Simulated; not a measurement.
The calculation used an electronic-structure code, DFT PBE, scalar-relativistic, plane waves, PAW, and for the lanthanide a 4f-in-core norm-conserving potential. All cells share a 690 eV cutoff and Γ-centred k meshes spaced at most about 0.3 Å⁻¹ (about 0.25 or finer for metals, 2π included). No spin polarisation.

These are static total energies at zero pressure.

Problem. Order these relaxed structures of HoAs by energy, lowest first, with the energy over the lowest of them.
A.

```cif
data_structure
_symmetry_space_group_name_H-M 'Cmmm'
_symmetry_Int_Tables_number 65
_cell_length_a 4.3606
_cell_length_b 5.6748
_cell_length_c 3.7304
_cell_angle_alpha 90.000
_cell_angle_beta 90.000
_cell_angle_gamma 90.000
_cell_volume 92.31
loop_
_atom_site_label
_atom_site_type_symbol
_atom_site_symmetry_multiplicity
_atom_site_Wyckoff_symbol
_atom_site_fract_x
_atom_site_fract_y
_atom_site_fract_z
_atom_site_occupancy
Ho1 Ho 2 c 0.50000 0.00000 0.50000 1
As1 As 2 a 0.00000 0.00000 0.00000 1
```

B.

```cif
data_structure
_symmetry_space_group_name_H-M 'Fm-3m'
_symmetry_Int_Tables_number 225
_cell_length_a 5.7872
_cell_length_b 5.7872
_cell_length_c 5.7872
_cell_angle_alpha 90.000
_cell_angle_beta 90.000
_cell_angle_gamma 90.000
_cell_volume 193.82
loop_
_atom_site_label
_atom_site_type_symbol
_atom_site_symmetry_multiplicity
_atom_site_Wyckoff_symbol
_atom_site_fract_x
_atom_site_fract_y
_atom_site_fract_z
_atom_site_occupancy
Ho1 Ho 4 b 0.50000 0.00000 0.00000 1
As1 As 4 a 0.00000 0.00000 0.00000 1
```

Solution. B (0 meV/atom), A (419 meV/atom). Forms: B rock salt type, Fm-3m; A Cmmm. Counting As atoms around Ho (those within 1.25 times the shortest such distance or 1.15 times the sum of covalent radii, 1.27 where that leaves under three; a plus sign parts nearer from farther groups): B has Ho 6; A has Ho 4+4. Origin: A, invented; B, invented, matching a COD cell.

Cells relaxed within their symmetry can be saddle points. Some types were kept out of the candidates beforehand, so the set may lack a known form.

The lanthanide is trivalent by construction, without f bands, f moments or other valences.
